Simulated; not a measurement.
Theory: DFT PBE, scalar-relativistic, plane waves, PAW. Each cell gets a short relaxation within its symmetry: 420 eV, a coarse mesh through Γ, smearing of 0.15 eV, at most 16 steps to 0.08 eV/Å and 0.8 GPa. Magnetic atoms start with parallel moments. Energies are free energies per atom, good to about 0.1 eV/atom between metallic cells, end volumes are rough, and groups of ends are read at 0.1 Å.

Two unrelaxed guesses for MnBr4:

A.

```
CELL_PARAMETERS angstrom
5.45950 0.00000 0.00000
0.00000 5.45950 0.00000
0.00000 0.00000 5.45950
ATOMIC_POSITIONS crystal
Mn 0.00000 0.00000 0.00000
Br 0.35753 0.35753 0.35753
Br 0.64247 0.64247 0.35753
Br 0.64247 0.35753 0.64247
Br 0.35753 0.64247 0.64247
```

B.

```
CELL_PARAMETERS angstrom
5.65518 0.00000 0.00000
0.00000 5.65518 0.00000
0.00000 0.00000 5.65518
ATOMIC_POSITIONS crystal
Mn 0.00000 0.00000 0.00000
Br 0.50000 0.50000 0.50000
Br 0.50000 0.00000 0.00000
Br 0.00000 0.50000 0.00000
Br 0.00000 0.00000 0.50000
```

**Question.** Does the order of the two change on relaxation?

**Answer.** As given, B is lower by 3.55 eV/atom. Relaxed, A is lower by 0.24 eV/atom, so the order turns round. A goes from P-43m at 32.5 Å³/atom to P-43m at 38.8 Å³/atom and gains 3.97 eV/atom. B goes from Pm-3m at 36.2 Å³/atom to Pm-3m at 27.3 Å³/atom and gains 0.18 eV/atom. The closest pair in A goes from Br–Br at 2.20 Å to Mn–Br at 2.28 Å. The closest pair in B goes from Mn–Br at 2.83 Å to Mn–Br at 2.58 Å. At the end: counting Br atoms around Mn (those within 1.25 times the shortest such distance or 1.15 times the sum of covalent radii), A has Mn 4 and B has Mn 6.

Weakly bound directions are ill-defined at this level, which has no dispersion term (P-43m), and this can change margins and order among such cells. No Hubbard U is applied to the 3d shell of Mn. Other magnetic orders may lie lower.

Timing: of two of the runs behind this (PBE cell relaxation; inputs of 5 atoms), the shorter took 14 s of wall time and the longer 38 s, on one thread of Arm Neoverse V2. Launch command: `dft run input.yaml --threads 1 --pin off --max-ram 2560MiB --backend cpu --events-out ev --progress --plain --runs-dir out`. The hosts were shared with other jobs. The program was a development build.
